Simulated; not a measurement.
# Zone-centre phonons of Sn$_{3}$O: input and output

Computed with DFT PBEsol, scalar-relativistic, plane waves, PAW.

Launched with:
```bash
dft run input.yaml --threads 2 --pin off --max-ram 6144MiB --backend cpu --events-out ev --progress --plain --runs-dir out
```

Input (bare energies are in eV):
```yaml
crystal:
  lattice:
    - [2.8519659636, 1.6465833168, 6.13717631]
    - [-2.8519659636, 1.6465833168, 6.13717631]
    - [0.0, -3.2931666337, 6.1371763099]
  atoms:
    - { symbol: Sn, position: [0.0783062744, 0.4216937256, 0.75] }
    - { symbol: Sn, position: [0.75, 0.0783062744, 0.4216937256] }
    - { symbol: Sn, position: [0.4216937256, 0.75, 0.0783062744] }
    - { symbol: Sn, position: [0.9216937256, 0.5783062744, 0.25] }
    - { symbol: Sn, position: [0.25, 0.9216937256, 0.5783062744] }
    - { symbol: Sn, position: [0.5783062744, 0.25, 0.9216937256] }
    - { symbol: O, position: [0.5, 0.5, 0.5] }
    - { symbol: O, position: [0.0, 0.0, 0.0] }
basis:
  ecutwfc: 420
kpoints:
  mp_grid: { grid: [6, 6, 6] }
hamiltonian:
  xc: pbesol
scf:
  occupations: { method: fermi_dirac, width: 0.15 }
output:
  eigenvalues: true
phonons:
  method: dfpt
  eigenvectors: true
```

Results section of the output:
```
--- Phonons (Γ-DFPT): 5 representative perturbations + reference, on 112 of 216 k-points (Σ response iterations 18) ---
  k mesh reduced under 1 symmetry operation, with k and −k counted as one. Each operation leaves every solved perturbation unchanged. A smaller set is not used because it would not reduce the number of displacements ...
  ASR residual: 1.799e-4 → 0.000e0 eV/Å²; symmetrization residual: 1.203e-5 eV/Å²
  ASR residual per site (eV/Å²): 1.36e-5 1.36e-5 1.36e-5 1.36e-5 1.36e-5 1.36e-5 1.80e-4 1.80e-4
  Γ frequencies (cm⁻¹): -184.79 -184.79 -139.76 -2.61 -2.61 0.00 0.00 0.00 25.43 25.43 39.89 39.89 76.29 76.29 78.15 84.07 84.36 84.36 104.86 109.16 132.76 132.76 149.24 188.44
  non-analytic LO–TO correction: not included (Born effective charges unavailable; polar crystals: no LO–TO splitting at Γ)
```

It took 8.8 min on 2 threads of Arm Neoverse V2 (shared host), peak memory 3.7 GiB.

Its imaginary modes show that this cell, built by swapping an element in a database structure, isn't a minimum of the energy. In a metal, frequencies and elastic constants depend on the k mesh and the smearing, soft modes and shear constants most. Spin–orbit coupling is left out, which matters for heavy elements. A semilocal functional can close a gap that the real compound has.

Negative frequencies stand for imaginary ones: the cell is unstable against these modes.